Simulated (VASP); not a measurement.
Set up this calculation in VASP 6.6.1, as the native input.

| Property | Result |
| --- | --- |
| Task | density of states |
| Functional | PBE |
| Potentials or basis | VASP PAW PBE potentials, release 64 (Te, Pt) |
| Cutoff | 520 eV |
| k mesh | 6 × 6 × 8 |
| Occupations | gaussian, width 0.1 eV |
| Spin | no spin polarisation |
| k mesh for the DOS | 9 × 9 × 12 |
| Occupations for the DOS | tetrahedron |
| Further INCAR settings | ALGO = Fast; EDIFF = 1e-07; NBANDS = 31 |

The system is Te2Pt.

```
Te Pt
1.0
     5.61119    0.00000    0.00000
     0.00000    6.72419    0.00000
     0.00000    0.00000    4.19741
Te Pt
4 2
Direct
  0.27014 0.86563 0.50000
  0.72986 0.13437 0.50000
  0.77014 0.63437 0.00000
  0.22986 0.36563 0.00000
  0.50000 0.50000 0.50000
  0.00000 0.00000 0.00000
```

The cell was built by a generator and needn't be a form met in nature.

One way to write it, as run:

POSCAR

```
Te2Pt                                   
1.0
    5.6111855835     -0.0000000000      0.0000000000
    0.0000000000      6.7241862256      0.0000000000
    0.0000000000      0.0000000000      4.1974084881
  Te              Pt            
     4     2
Direct
     0.2701368314160691    0.8656327849645560    0.5000000000000000
     0.7298631685839309    0.1343672150354440    0.5000000000000000
     0.7701368314160691    0.6343672150354440    0.0000000000000000
     0.2298631685839309    0.3656327849645560    0.0000000000000000
     0.5000000000000000    0.5000000000000000    0.5000000000000000
     0.0000000000000000    0.0000000000000000    0.0000000000000000
```

INCAR.step1

```
PREC = Accurate ; ENCUT = 520
EDIFF = 1E-7 ; ISMEAR = 0
SIGMA = 0.1 ; LREAL = F
LASPH = T ; NELM = 100
ALGO = Fast ; ISIF = 2
LWAVE = F ; LCHARG = T
LMAXMIX = 4 ; GGA = PE
NBANDS = 31 ; KPAR = 8
```

KPOINTS.step1

```
Automatic mesh
0
Gamma
  6 6 8
```

INCAR.step2

```
PREC = Accurate ; ENCUT = 520
EDIFF = 1E-7 ; ISMEAR = -5
SIGMA = 0.1 ; LREAL = F
LASPH = T ; NELM = 100
ALGO = Fast ; ISIF = 2
LWAVE = F ; LCHARG = F
LMAXMIX = 4 ; GGA = PE
LORBIT = 11 ; NBANDS = 31
KPAR = 8 ; NEDOS = 1001
ICHARG = 11
```

KPOINTS.step2

```
Automatic mesh
0
Gamma
  9 9 12
```

Potentials or basis: VASP PAW PBE potentials, release 64 (Te, Pt).

The run is started by

```sh
$ cat potpaw_PBE.64/Te/POTCAR potpaw_PBE.64/Pt/POTCAR > POTCAR
$ cp INCAR.step1 INCAR
$ cp KPOINTS.step1 KPOINTS
$ mpirun -np 8 vasp_std > vasp.out
$ cp INCAR.step2 INCAR
$ cp KPOINTS.step2 KPOINTS
$ mpirun -np 8 vasp_std > vasp.out
```

It gave:

- Valence electrons inside the program's atomic spheres: Te 3.29; Pt 9.28

It took 4.2 min on 8 MPI ranks on Intel(R) Xeon(R) Platinum 8375C CPU @ 2.90GHz (Ice Lake), with other jobs on the host, peak memory 0.76 GiB a rank.
